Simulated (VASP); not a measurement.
# TiO (P4/mmm) in VASP: a series of runs, part 2 of 2

VASP 6.6.1. The steps go on from the part before.

### Step 4. Relaxation of cell and atoms, PBE, collinear spin, typed start (random cell by space group and Wyckoff sites (P4/mmm, No. 123))

The input, INCAR:

```
SYSTEM = TiO
ALGO = Normal
EDIFF = 1E-7
EDIFFG = -0.04
ENCUT = 600
GGA = PE
IBRION = 2
ISIF = 3
ISMEAR = 0
ISPIN = 2
LASPH = .True.
LCHARG = .False.
LMAXMIX = 4
LORBIT = 11
LREAL = .False.
LWAVE = .False.
MAGMOM = 1 0
NELM = 150
NSW = 90
PREC = Accurate
SIGMA = 0.1
```

The input, KPOINTS:

```
k-points
0
Gamma
  6 6 6
  0 0 0
```

The input, POSCAR:

```
TiO
1.0
    2.6916100800      0.0000000000      0.0000000000
    0.0000000000      2.6916100800      0.0000000000
    0.0000000000      0.0000000000      3.2577885900
Ti O
1 1
Direct
    0.0000000000      0.0000000000      0.0000000000
    0.0000000000      0.0000000000      0.5000000000
```

Launch:

```sh
$ cat potpaw_PBE.64/Ti_sv/POTCAR potpaw_PBE.64/O/POTCAR > POTCAR
$ mpirun -np 1 vasp_std > vasp.out
```

It took 3.6 min on 1 thread of Intel Xeon 6975P-C (Granite Rapids), shared host; peak memory 0.19 GiB.

The run converged. Its results:

```
Free energy                                           : -15.7684 eV
Relaxed volume                                        : 16.49 Å³/atom
Relaxed cell                                          : a = 2.992 Å, b = 2.992 Å, c = 3.684 Å, α = 90.00°, β = 90.00°, γ = 90.00°
Space group after relaxing (to 0.05 Å)                : P4/mmm (No. 123)
Energy gained by relaxing                             : 1067.2 meV/atom
Ionic steps                                           : 10
Pressure after relaxing                               : 0.0 GPa
Band gap on the k mesh                                : none (metal or under the smearing width)
Net moment                                            : 0.00 μB per cell
Valence electrons inside the program's atomic spheres : Ti 10.28; O 5.04
```

Stress tensor (GPa, compression positive):
```
 0.11  0.00  0.00
 0.00  0.11  0.00
 0.00  0.00 -0.19
```

The path:
```tsv
step	energy change (eV)	largest force (eV/Å)	pressure (GPa)	volume (Å³)
1	0.0000	0.0000	89.86	23.60
2	5.5387	0.0000	-72.56	49.40
3	0.4577	0.0000	-24.46	35.18
4	-1.1145	0.0000	-15.58	31.07
5	-1.8780	0.0000	12.24	27.26
6	-1.8801	0.0000	9.43	27.50
7	-1.8805	0.0000	10.34	27.42
8	-2.1016	0.0000	2.90	30.78
9	-2.1323	0.0000	0.63	32.44
10	-2.1344	0.0000	0.01	32.99
```

Final structure:
```
CELL_PARAMETERS angstrom
2.99236 0.00000 0.00000
0.00000 2.99236 0.00000
0.00000 0.00000 3.68380
ATOMIC_POSITIONS crystal
Ti 0.00000 0.00000 0.00000
O 0.00000 0.00000 0.50000
```

Levels at points of the mesh, in eV from the Fermi level:
Spin up:
```
           k point  band 5  band 6  band 7  band 8  band 9  band 10  band 11  band 12  band 13  band 14
(0.00, 0.00, 0.00)  -18.24   -2.67   -2.66   -1.74   -1.74    -0.54     2.04     2.04     2.45     5.52
(0.50, 0.00, 0.00)  -17.96   -4.09   -2.35   -1.54   -0.60     0.56     1.46     2.17     3.57     3.60
(0.50, 0.50, 0.00)  -17.71   -3.34   -3.34   -2.13   -1.07     0.93     0.93     3.09     3.99     7.60
(0.00, 0.00, 0.50)  -17.07   -6.02   -2.78   -2.78   -2.18    -0.43     2.47     3.98     3.98     5.26
(0.50, 0.00, 0.50)  -16.79   -5.79   -4.92   -2.58   -0.38     1.51     2.42     3.43     4.03     4.71
(0.50, 0.50, 0.50)  -16.56   -5.64   -4.37   -4.37   -0.78     3.10     3.53     3.53     6.43     6.43
```
Spin down:
```tsv
k point	band 7	band 8	band 9	band 10	band 11	band 12
(0.00, 0.00, 0.00)	-2.66	-1.74	-1.74	-0.54	2.04	2.04
(0.50, 0.00, 0.00)	-2.35	-1.54	-0.60	0.56	1.46	2.17
(0.50, 0.50, 0.00)	-3.34	-2.13	-1.07	0.93	0.93	3.09
(0.00, 0.00, 0.50)	-2.78	-2.78	-2.18	-0.43	2.47	3.98
(0.50, 0.00, 0.50)	-4.92	-2.58	-0.38	1.51	2.42	3.43
(0.50, 0.50, 0.50)	-4.37	-4.37	-0.78	3.10	3.53	3.53
```

Caveat: the k mesh is coarse (spacing up to 0.39 Å⁻¹), so the values aren't converged; the volume moved by over 15 % at a fixed basis, so the end points are rough; semilocal functionals often make such compounds metallic where correlation or magnetic order opens a gap, which also shifts bond lengths.

### Step 5. Single point, PBE, collinear spin, typed start (random cell by space group and Wyckoff sites (P4/mmm, No. 123))

The input, INCAR:

```
PREC = Accurate
ENCUT = 520
EDIFF = 1E-7
ISMEAR = 0
SIGMA = 0.1
LREAL = F
LASPH = T
NELM = 150
ALGO = Normal
ISIF = 2
LWAVE = F
LCHARG = F
ISPIN = 2
MAGMOM = 1 0
LORBIT = 11
LMAXMIX = 4
GGA = PE
NBANDS = 20
```

The input, KPOINTS:

```
regular mesh
0
Gamma
  6 6 6
```

POSCAR is that of step 4.

Potentials or basis: VASP PAW PBE potentials, release 64 (Ti_sv, O).

Launch:

```sh
$ cat potpaw_PBE.64/Ti_sv/POTCAR potpaw_PBE.64/O/POTCAR > POTCAR
$ mpirun -np 1 vasp_std > vasp.out
```

OUTCAR:

```text
PREC = Accurate
   ENCUT = 520
   EDIFF = 1E-7
   ISMEAR = 0
   LREAL = F
   LASPH = T
   NELM = 150
   ISIF = 2
   ISPIN = 2
   LORBIT = 11
   GGA = PE

 ion  position               nearest neighbor table
   1  0.000  0.000  0.000-   2 1.63   2 1.63
   2  0.000  0.000  0.500-   1 1.63   1 1.63

  LATTYP: Found a simple tetragonal cell.
 ALAT       =     2.6916100800
 C/A-ratio  =     1.2103493794

  Lattice vectors:

 A1 = (   2.6916100800,   0.0000000000,   0.0000000000)
 A2 = (   0.0000000000,   2.6916100800,   0.0000000000)
[... 1320 lines left out ...]
  external PRESSURE =     900.5575815 kB  Pullay stress =       0.0000000 kB

 VOLUME and BASIS-vectors are now :
 -----------------------------------------------------------------------------
  energy-cutoff  :      520.00
  volume of cell :       23.60
      direct lattice vectors                 reciprocal lattice vectors
     2.691610080  0.000000000  0.000000000     0.371524838  0.000000000  0.000000000
     0.000000000  2.691610080  0.000000000     0.000000000  0.371524838  0.000000000
     0.000000000  0.000000000  3.257788590     0.000000000  0.000000000  0.306956689

 POSITION                                       TOTAL-FORCE (eV/Angst)
 -----------------------------------------------------------------------------------
      0.00000      0.00000      0.00000         0.000000      0.000000      0.000000
      0.00000      0.00000      1.62889         0.000000      0.000000      0.000000
 -----------------------------------------------------------------------------------
    total drift:                                0.000000      0.000000      0.000000

  FREE ENERGIE OF THE ION-ELECTRON SYSTEM (eV)
  ---------------------------------------------------
  free  energy   TOTEN  =       -13.6305764209 eV

  energy  without entropy=      -13.6275929443  energy(sigma->0) =      -13.62908468

 total charge

# of ion       s       p       d       tot
------------------------------------------
    1        2.340   6.396   2.303  11.040
    2        1.627   3.630   0.000   5.258
--------------------------------------------------
tot          3.967  10.027   2.303  16.297

 magnetization (x)

# of ion       s       p       d       tot
------------------------------------------
    1       -0.000  -0.000  -0.000  -0.000
    2       -0.000   0.000   0.000  -0.000
--------------------------------------------------
tot         -0.000  -0.000  -0.000  -0.000
```

OSZICAR:

```text
N       E                     dE             d eps       ncg     rms          rms(c)
DAV:   1     0.178905220071E+03    0.17891E+03   -0.86370E+03  3224   0.104E+03
DAV:   2    -0.478611341534E+01   -0.18369E+03   -0.17114E+03  3316   0.315E+02
DAV:   3    -0.171973955602E+02   -0.12411E+02   -0.12217E+02  3808   0.835E+01
DAV:   4    -0.175386469907E+02   -0.34125E+00   -0.34055E+00  3688   0.129E+01
DAV:   5    -0.175477247854E+02   -0.90778E-02   -0.90770E-02  3724   0.185E+00    0.287E+01
DAV:   6    -0.136830381702E+02    0.38647E+01   -0.96931E+00  4392   0.452E+01    0.925E+00
DAV:   7    -0.136036152993E+02    0.79423E-01   -0.12286E+00  3488   0.136E+01    0.886E+00
DAV:   8    -0.136561821161E+02   -0.52567E-01   -0.32618E-01  3748   0.741E+00    0.308E+00
DAV:   9    -0.136301247654E+02    0.26057E-01   -0.63700E-02  3840   0.345E+00    0.668E-01
DAV:  10    -0.136305396235E+02   -0.41486E-03   -0.41309E-03  3556   0.513E-01    0.536E-01
DAV:  11    -0.136308410435E+02   -0.30142E-03   -0.31043E-03  3420   0.437E-01    0.281E-01
DAV:  12    -0.136305848201E+02    0.25622E-03   -0.39588E-04  4000   0.182E-01    0.941E-02
DAV:  13    -0.136305759525E+02    0.88676E-05   -0.98657E-05  3452   0.718E-02    0.228E-02
DAV:  14    -0.136305757602E+02    0.19224E-06   -0.50967E-06  4084   0.243E-02    0.765E-03
DAV:  15    -0.136305763378E+02   -0.57756E-06   -0.13156E-06  3492   0.112E-02    0.430E-03
DAV:  16    -0.136305764209E+02   -0.83139E-07   -0.12942E-07  3212   0.304E-03
   1 F= -.13630576E+02 E0= -.13629085E+02  d E =-.298348E-02  mag=     0.0000
```

It took 14 s on 1 thread of Intel Xeon 6975P-C (Granite Rapids), shared host; peak memory 0.15 GiB.

Results:

* Free energy: -13.6306 eV
* Pressure: 90.1 GPa
* Band gap on the k mesh: none (metal or under the smearing width)
* Net moment: 0.00 μB per cell
* Valence electrons inside the program's atomic spheres: Ti 11.04; O 5.26

Caveat: the k mesh is coarse (spacing up to 0.39 Å⁻¹), so the values aren't converged; the pressure on the cell as given is tens of GPa; semilocal functionals often make such compounds metallic where correlation or magnetic order opens a gap, which also shifts bond lengths.

### Step 6. Summary

```csv
task,spin,cell,k mesh,cutoff (eV),mesh quality,gap on the mesh (eV),pressure (GPa),moment (μB)
single point,off,as given,18 × 18 × 16,520,not flagged,none,0.2,-
single point,"collinear, typed start","random cell by space group and Wyckoff sites (P4/mmm, No. 123)",6 × 6 × 6,520,not flagged,none,0.7,0.46
relaxation of cell and atoms,"collinear, typed start","relaxed from: random cell by space group and Wyckoff sites (P4/mmm, No. 123)",6 × 6 × 6,600,coarse,none,0.0,0.00
single point,"collinear, typed start","random cell by space group and Wyckoff sites (P4/mmm, No. 123)",6 × 6 × 6,520,coarse,none,90.1,0.00
```

Alike in all rows: level PBE; potentials or basis VASP PAW PBE potentials, release 64 (Ti_sv, O); smearing gaussian 0.1 eV.

Caveats: some runs use coarse meshes; semilocal functionals often make such compounds metallic where correlation or magnetic order opens a gap, which also shifts bond lengths; the volume moved by over 15 % at a fixed basis, so the end points are rough (some runs); the pressure on the cell as given is tens of GPa (some runs).

Absolute energies hang on the potentials; compare differences alone.
